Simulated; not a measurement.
# Equilibrium volume of MgO by functional

```cif
data_structure
_symmetry_space_group_name_H-M 'Fm-3m'
_symmetry_Int_Tables_number 225
_cell_length_a 4.2538
_cell_length_b 4.2538
_cell_length_c 4.2538
_cell_angle_alpha 90.000
_cell_angle_beta 90.000
_cell_angle_gamma 90.000
_cell_volume 76.97
loop_
_atom_site_label
_atom_site_type_symbol
_atom_site_symmetry_multiplicity
_atom_site_Wyckoff_symbol
_atom_site_fract_x
_atom_site_fract_y
_atom_site_fract_z
_atom_site_occupancy
Mg1 Mg 4 a 0.00000 0.00000 0.00000 1
O1 O 4 b 0.50000 0.00000 0.00000 1
```

The runs use the primitive cell with vectors (0.000, 2.127, 2.127), (2.127, 0.000, 2.127), (2.127, 2.127, 0.000) Å, to which the k mesh refers.

The structure comes from a relaxation in the same program, started in the rocksalt type, and has space group Fm-3m. Whether it is a known phase or the ground state wasn't checked.

All-electron LAPW, scalar-relativistic.

The runs use a Γ-centred 16×16×16 k mesh, Fermi–Dirac smearing of 0.05 eV, basis error target 1 meV/atom, no spin polarisation.

With PBE, a Birch–Murnaghan fit over five volumes gives V0 = 9.63 Å³/atom, B0 = 148.9 GPa and B0′ = 4.09. At the listed cell (9.62 Å³/atom) the functionals give these pressures:

| functional | P (GPa) |
| --- | --- |
| PBE | 0.06 |
| LDA | -9.92 |
| PBEsol | -4.11 |
| r²SCAN | -5.50 |

Question: Taking the stiffness at this cell, B = B0 + B0′P = 149.2 GPa, to hold for all functionals, estimate each one's zero-pressure volume for this shape.

Answer: Murnaghan's form from the cell, V0 = V (1 − B0′P/B)^(−1/B0′), gives LDA 9.07, PBEsol 9.37, r²SCAN 9.30 Å³/atom, against 9.63 for PBE; in length, LDA -2.0 %, PBEsol -0.9 %, r²SCAN -1.2 % from PBE. Each functional's own stiffness differs, by 20 to 30 % at times, and the shifts of volume are uncertain by as much.

Timing: 8 timed runs behind this (inputs of 2 atoms) needed 10 to 16 s of wall time each (median 12 s), on one thread (processor not recorded). The program was a development build.
